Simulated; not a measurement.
## BaAu5: settings compared

The command:

```bash
dft run input.yaml --threads 1 --pin off --max-ram 2560MiB --backend cpu --events-out ev --progress --plain --runs-dir out
```

The input file (plane waves):

```yaml
crystal:
  lattice:
    - [2.75888554, 4.84583595, 0.04320811]
    - [-2.87784136, 4.91451566, -0.08447077]
    - [0.10191789, -0.01901689, 4.50302021]
  atoms:
    - { symbol: Au, position: [0.326459, 0.303784, 0.996723] }
    - { symbol: Au, position: [0.693929, 0.655216, 0.038693] }
    - { symbol: Ba, position: [0.046586, 0.015615, 0.020956] }
    - { symbol: Au, position: [0.514586, 0.465957, 0.521626] }
    - { symbol: Au, position: [0.487424, 0.995362, 0.551795] }
    - { symbol: Au, position: [0.999809, 0.458322, 0.514594] }
kpoints:
  mp_grid: { grid: [4, 4, 4], shift: [0.5, 0.5, 0.0] }
magnetization:
  spin_polarized: false
scf:
  occupations: { method: fermi_dirac }
hamiltonian:
  pseudopotentials: { kind: paw }
  xc: lda
basis:
  ecutwfc: 420
output:
  forces: true
  stress: true
  eigenvalues: true
```

Origin of the cell: a known structure type with other elements, at an estimated volume, so it need not be a known compound.

The smearing width isn't typed, so it takes its default of 0.1 eV.

Output of this run (shortened):

```
Pseudopotentials: kind: paw
Pseudopotential: Au, paw, valence charge 19, recommended cutoff 420 eV (normal), Au.paw
Pseudopotential: Ba, paw, valence charge 10, recommended cutoff 420 eV (normal), Ba.paw
Functional definition: SPW92
  exchange = slater_x
  correlation = pw_c
Crystal: 6 atoms, lattice volume = 123.786 Å³
Basis set: ecut = 420 eV, 2429 PW (Γ)
Bands: 63, of which v1, the nominal top of the filled ones, is band 53 counted from 1 (52 counted from 0)
Symmetry: 1 space group operations
Space group: P1 (ITA 1), of the structure as read, at distance tolerance 5.0e-5 Å
k-points: 32 of 64 (time reversal used)
[… 4 lines left out …]
Initial density: superposition of atomic densities (neutral atoms: chi_scale 0, normalization atom), corrected by the library's trained network
Functional: x = slater, c = lda
SCF iter   1: F=—  HF=-70106.170631 eV  Δρ=7.15e-3  dr2=4.62e-2  defer=32
SCF iter   2: F=—  HF=-70106.163541 eV  Δρ=4.97e-3  dr2=3.29e-2  defer=61
SCF iter   3: F=—  HF=-70106.153738 eV  Δρ=1.09e-3  dr2=1.97e-3  defer=61
SCF iter   4: F=—  HF=-70106.153192 eV  Δρ=1.93e-4  dr2=6.03e-5  defer=61
SCF iter   5: F=—  HF=-70106.153168 eV  Δρ=8.75e-5  dr2=1.16e-5  defer=61
SCF iter   6: F=—  HF=-70106.153165 eV  Δρ=2.00e-5  dr2=6.44e-7  defer=61
SCF iter   7: F=-70106.153165 eV  HF=-70106.153165 eV  Δρ=6.28e-6  dr2=6.80e-8
SCF 1 converged in 7 iterations: F = -70106.153165 eV  dr2 = 6.80e-8
SCF converged after 7 iterations
Free energy (F): -70106.153165 eV
Harris-Foulkes:  -70106.153165 eV  (|F-HF|=4.77e-8)
Internal energy: -70106.091282 eV  (E = F + TS)
E sigma→0 (E₀):  -70106.122224 eV
Entropy (-TS):   -0.061883 eV (-10.314 meV/atom)
Fermi energy:    17.153617 eV
--- Per-component energies (eV) ---
  E_band       = -1373.521374
  E_kinetic    = 3205.965754
  E_local      = -12355.775821  (includes V_loc(G=0)·N_el)
  E_nonlocal   = 462.279869
  E_hartree    = 5353.394794
  E_xc         = -1306.631457
  E_vxc        = -1518.971261  (∫ρ·V_xc dr)
  E_paw        = -52174.031728  (= ΣΔE_a)
  E_vpaw       = -1873.817956  (= ΣTr[D̂ρ^β])
  E_aug_tail   = 0.006417  (compensation charges beyond the density's cutoff)
  E_ewald      = -13294.195214
  E_core_change = 2.896104  (= ΣΔE_core)
  E_smearing   = -0.061883  (= −TS)
  Σ components = -70106.153165   (vs F -70106.153165, Δ=0.00e0)
--- Forces (eV/Å), atoms counted from 1 ---
  atom   1  Au    -0.944318     2.570683     2.613442
  atom   2  Au    -0.440066     0.080667    -0.357206
  atom   3  Ba     0.109897    -2.875064     0.144795
  atom   4  Au    -0.496804    -0.041227    -0.284209
  atom   5  Au     2.348597    -0.579312    -2.178220
  atom   6  Au    -0.577326     0.844157     0.061461
  max |Σ_I F_I| component: 9.54e-5 eV/Å
--- Stress (GPa, compression-positive) ---
        5.156157       0.257475      -2.548384
        0.257475       7.710426       0.924656
       -2.548385       0.924656       6.085511
  P = ⅓ Tr σ = 6.3174 GPa (63.174 kbar)
```

The same input was run again with these changes:

1. `basis.ecutrho_ratio` default → 9; `crystal.symmetry` default → { detect: false }; `kpoints.mp_grid.grid` [4, 4, 4] → [5, 5, 5]
2. `scf.occupations.method` fermi_dirac → tetrahedron_uncorrected; `accuracy` default → low
3. `kpoints.mp_grid.grid` [4, 4, 4] → [3, 3, 3]; `scf.initial_density.chi_scale` default → 0.0; `scf.occupations.method` fermi_dirac → methfessel_paxton; `scf.occupations.width` default → 0.2
4. `scf.occupations.width` default → 0.025; typed moments: none

```tsv
run	end	SCF iterations	P (GPa)	max force component (eV/Å)	moment (μB)	ΔE(σ→0) (meV/atom)
base	converged	7	6.32	2.875	–	0
1	converged	7	6.33	2.786	–	18.15
2	converged	9	6.33	2.868	–	13.81
3	converged	10	6.38	2.807	–	11.15
4	converged	8	6.30	2.874	–	0.47
```

Energies are compared only where functional, datasets, charge and starting cell are the same.

Not properties of the system: run 2 (too coarse or loose: `accuracy` = low), run 3 (too coarse or loose: `kpoints.mp_grid.grid` = [3, 3, 3], `scf.occupations.width` = 0.2).

Caveats of the base run: no moments, though an odd count or open d shells may carry them; no spin-orbit coupling, though heavy elements are present; the k mesh is coarse if the cell is a metal.

Run 3: wide smearing.

The base run ran for 50 s on 1 thread of Arm Neoverse N1, with other jobs on the host, peak memory 0.44 GiB, from the program's own first density.
